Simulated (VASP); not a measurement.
## Si3H3C: phonons with RPBE

The system is Si3H3C, a slab with vacuum.

```
Si C H
1.0
     3.84030    0.00000    0.00000
    -1.92015    3.32579    0.00000
     0.00000    0.00000   23.63508
Si C H
6 2 6
Direct
  0.00000 0.00000 0.34830
  0.66667 0.33333 0.38259
  0.66667 0.33333 0.48289
  0.33333 0.66667 0.51711
  0.33333 0.66667 0.61741
  0.00000 0.00000 0.65170
  0.00000 0.00000 0.73306
  0.00000 0.00000 0.26694
  0.30636 0.15318 0.74997
  0.84682 0.15318 0.74997
  0.84682 0.69364 0.74997
  0.15318 0.30636 0.25003
  0.69364 0.84682 0.25003
  0.15318 0.84682 0.25003
```

The cell was built by a generator and needn't be a form met in nature.

```json
{"Program": "VASP 6.6.1", "Task": "phonons", "Functional": "RPBE", "Potentials or basis": "VASP PAW PBE potentials, release 64 (Si, C, H)", "Cutoff": "600 eV", "k mesh": "6 × 6 × 1", "Occupations": "fermi-dirac, width 0.05 eV", "Spin": "no spin polarisation", "Further INCAR settings": "ALGO = Normal; EDIFF = 1e-08; IBRION = 6; POTIM = 0.015; NSW = 1"}
```

```json
{
 "Highest phonon frequency at Γ, LO-TO splitting left out": "3099 cm⁻¹",
 "Most unstable mode": "231i cm⁻¹"
}
```

Phonon frequencies in cm⁻¹ (negative: imaginary):
```tsv
q point	frequencies
(0.000, 0.000, 0.000)	-231 -231 0 0 0 67 67 104 104 122 122 123 123 139 270 369 457 487 487 491 491 498 504 504 655 656 733 733 735 735 1257 1258 1428 1428 1428 1428 3031 3032 3099 3099 3099 3099
```

Wall time 16 min on 4 MPI ranks on Intel(R) Xeon(R) 6975P-C (Granite Rapids), with other jobs on the host, peak memory 0.65 GiB a rank.

Caveat: some modes are imaginary.
